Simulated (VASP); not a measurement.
# Mg₃₁O₃₂: constrained RPA: screened Coulomb integrals of the target levels

Mg₃₁O₃₂, defect, 63 atoms in the cell. PBE, constrained RPA for the effective Coulomb interaction; PAW potentials Mg_GW, O_GW (PBE set).

Empty bands asked for: 260; Cutoff of the response function (eV): 80.

## Input

INCAR.step1:
```
SYSTEM = Mg31O32
  ENCUT = 420
  PREC = Normal
  ISMEAR = 0
  SIGMA = 0.05
  LASPH = .TRUE.
  EDIFF = 1E-5
  GGA = PE
  ISYM = 0
  ISPIN = 2
  MAGMOM = 63*0.05
  LREAL = Auto
  ALGO = Fast
  IBRION = 2
  NSW = 25
  EDIFFG = -0.04
  NELM = 80
  LWAVE = .FALSE.
  LCHARG = .FALSE.
```

INCAR.step2:
```
SYSTEM = Mg31O32
  ENCUT = 420
  PREC = Accurate
  ISMEAR = -1
  SIGMA = 0.05
  LASPH = .TRUE.
  EDIFF = 1E-7
  GGA = PE
  ISYM = 0
  ALGO = Normal
  NELM = 150
  LWAVE = .TRUE.
  LCHARG = .FALSE.
```

INCAR.step3, as INCAR.step2 but for:
```
- NELM = 150
+ NELM = 40
+ NELMIN = 12
+ NBANDS = 387
+ LOPTICS = .TRUE.
```

INCAR.step4:
```
ALGO = CRPA
ENCUT = 420
ENCUTGW = 80
GGA = PE
ISMEAR = -1
ISYM = 0
LASPH = True
LCHARG = False
LOCALIZED_BASIS = BLOCH
LWAVE = False
NBANDS = 392
NCRPA_BANDS = 124 125 126 127 128
NTARGET_STATES = 124 125 126 127 128
PREC = Accurate
PRECFOCK = Fast
SIGMA = 0.05
```

INCAR.step5, as INCAR.step4 but for:
```
- NCRPA_BANDS = 124 125 126 127 128
```

INCAR.step6, as INCAR.step5 but for:
```
+ NCRPA_BANDS = 124 125 126 127 128
+ OMEGAMAX = 2
```

INCAR.step7, as INCAR.step6 but for:
```
- OMEGAMAX = 2
+ OMEGAMAX = 5
```

INCAR.step8 changes the same tag again: OMEGAMAX = 10.

KPOINTS:
```
k-points
0
Gamma
  1 1 1
```

POSCAR.step1:
```
Mg31O32
1.0
    8.3880055708      0.0000000000      0.0000000000
    0.0000000000      8.3880055708      0.0000000000
    0.0000000000      0.0000000000      8.3880055708
Mg O
31 32
Direct
    0.7500000000      0.2500000000      0.0000000000
    0.7500000000      0.0000000000      0.2500000000
    0.0000000000      0.0000000000      0.0000000000
    0.2500000000      0.2500000000      0.0000000000
    0.5000000000      0.5000000000      0.0000000000
    0.7500000000      0.7500000000      0.0000000000
    0.2500000000      0.0000000000      0.2500000000
    0.5000000000      0.2500000000      0.2500000000
    0.7500000000      0.5000000000      0.2500000000
    0.5000000000      0.0000000000      0.5000000000
    0.7500000000      0.2500000000      0.5000000000
    0.7500000000      0.0000000000      0.7500000000
    0.0000000000      0.5000000000      0.0000000000
    0.2500000000      0.7500000000      0.0000000000
    0.0000000000      0.2500000000      0.2500000000
    0.2500000000      0.5000000000      0.2500000000
    0.5000000000      0.7500000000      0.2500000000
    0.0000000000      0.0000000000      0.5000000000
    0.2500000000      0.2500000000      0.5000000000
    0.5000000000      0.5000000000      0.5000000000
    0.7500000000      0.7500000000      0.5000000000
    0.2500000000      0.0000000000      0.7500000000
    0.5000000000      0.2500000000      0.7500000000
    0.7500000000      0.5000000000      0.7500000000
    0.0000000000      0.7500000000      0.2500000000
    0.0000000000      0.5000000000      0.5000000000
    0.2500000000      0.7500000000      0.5000000000
    0.0000000000      0.2500000000      0.7500000000
    0.2500000000      0.5000000000      0.7500000000
    0.5000000000      0.7500000000      0.7500000000
    0.0000000000      0.7500000000      0.7500000000
    0.7500000000      0.2500000000      0.2500000000
    0.0000000000      0.5000000000      0.2500000000
    0.0000000000      0.2500000000      0.5000000000
    0.2500000000      0.2500000000      0.2500000000
    0.5000000000      0.5000000000      0.2500000000
    0.7500000000      0.7500000000      0.2500000000
    0.0000000000      0.0000000000      0.2500000000
    0.5000000000      0.2500000000      0.5000000000
    0.7500000000      0.5000000000      0.5000000000
    0.0000000000      0.7500000000      0.5000000000
    0.7500000000      0.2500000000      0.7500000000
    0.0000000000      0.5000000000      0.7500000000
    0.0000000000      0.2500000000      0.0000000000
    0.2500000000      0.7500000000      0.2500000000
    0.5000000000      0.0000000000      0.2500000000
    0.2500000000      0.5000000000      0.5000000000
    0.5000000000      0.7500000000      0.5000000000
    0.7500000000      0.0000000000      0.5000000000
    0.2500000000      0.2500000000      0.7500000000
    0.5000000000      0.5000000000      0.7500000000
    0.7500000000      0.7500000000      0.7500000000
    0.0000000000      0.0000000000      0.7500000000
    0.5000000000      0.2500000000      0.0000000000
    0.7500000000      0.5000000000      0.0000000000
    0.0000000000      0.7500000000      0.0000000000
    0.2500000000      0.0000000000      0.5000000000
    0.2500000000      0.7500000000      0.7500000000
    0.5000000000      0.0000000000      0.7500000000
    0.2500000000      0.5000000000      0.0000000000
    0.5000000000      0.7500000000      0.0000000000
    0.7500000000      0.0000000000      0.0000000000
    0.2500000000      0.0000000000      0.0000000000
```

Commands (each step's output is kept before the next begins):
```
cat potpaw_PBE.64/Mg_GW/POTCAR potpaw_PBE.64/O_GW/POTCAR > POTCAR
cp INCAR.step1 INCAR
cp POSCAR.step1 POSCAR
mpirun -np 8 vasp_gam > vasp.out
cp CONTCAR POSCAR
rm WAVECAR CHG
cp INCAR.step2 INCAR
mpirun -np 8 vasp_std > vasp.out
cp INCAR.step3 INCAR
mpirun -np 8 vasp_std > vasp.out
cp INCAR.step4 INCAR
mpirun -np 8 vasp_std > vasp.out
rm WFULL*.tmp
cp INCAR.step5 INCAR
mpirun -np 8 vasp_std > vasp.out
rm WFULL*.tmp
cp INCAR.step6 INCAR
mpirun -np 8 vasp_std > vasp.out
rm WFULL*.tmp
cp INCAR.step7 INCAR
mpirun -np 8 vasp_std > vasp.out
rm WFULL*.tmp
cp INCAR.step8 INCAR
mpirun -np 8 vasp_std > vasp.out
```

## Result

- Smallest screened Coulomb mean in the table (eV): 1.42
- Largest (eV): 1.73

Screened Coulomb integrals of the target levels:

| Screening | Number of target states | Screened Coulomb mean (eV) | Screened exchange between states (eV) | Bare exchange between states (eV) |
|---|---|---|---|---|
| those among the target levels left out | 5 | 1.73 | 0.13 | 0.38 |
| nothing left out | 5 | 1.42 | 0.10 | 0.38 |

Target levels:

| Band | Energy (eV) | Occupation |
|---|---|---|
| 124 | 2.94 | 0.99 |
| 125 | 2.94 | 0.99 |
| 126 | 3.12 | 0.68 |
| 127 | 3.12 | 0.68 |
| 128 | 3.12 | 0.68 |

Limits: at Gamma alone the cell of 63 atoms responds, the targets' own transitions included, like a medium with a dielectric constant of 4.9, and the screened values are too low where the host's own constant is smaller; no larger cell was tried.

VASP 6.6.1 took 636 s on 8 cores (Intel Xeon Platinum 8259CL @ 2.50GHz (Skylake/Cascade Lake)), a shared host.
